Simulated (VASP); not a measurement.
The system is CeO.

```
CELL_PARAMETERS angstrom
0.00000 2.42596 2.42596
2.42596 0.00000 2.42596
2.42596 2.42596 0.00000
ATOMIC_POSITIONS crystal
Ce 0.50000 0.50000 0.50000
O 0.00000 0.00000 0.00000
```

The cell comes from a database or a generator and needn't be the stable form of this composition.

Base run:

```yaml
Program: VASP 6.6.1
Functional: PBE
Potentials_or_basis: VASP PAW PBE potentials, release 64 (Ce, O)
Cutoff: 520 eV
k_mesh: 7 × 7 × 7
Occupations: gaussian, width 0.05 eV
Spin: collinear spin, ferromagnetic start
Starting_moments: "[1.0, 0.0] μB"
Fixed_moment: 1 μB
```

Its results: pressure 17.3 GPa; net moment 1.00 μB per cell.

Q: The run is repeated on the same cell with these changes: fixed moment from 1 μB to none; further incar settings from ALGO = Normal; EDIFF = 1e-07; NBANDS = 20 to ALGO = Fast; EDIFF = 1e-06. What comes out?

A: Pressure 14.2 GPa; net moment 0.00 μB per cell.

Caveats: the magnetic or orbital state may not be the lowest; the total moment is fixed, so each spin has its own Fermi level (some runs).

Of two timed runs behind this (PBE single point; inputs of 2 atoms), the shorter took 18 s of wall time and the longer 55 s, on one MPI rank of Intel Xeon 6975P-C (Granite Rapids). Launch command: `mpirun -np 1 vasp_std > vasp.out`. The hosts were shared with other jobs.
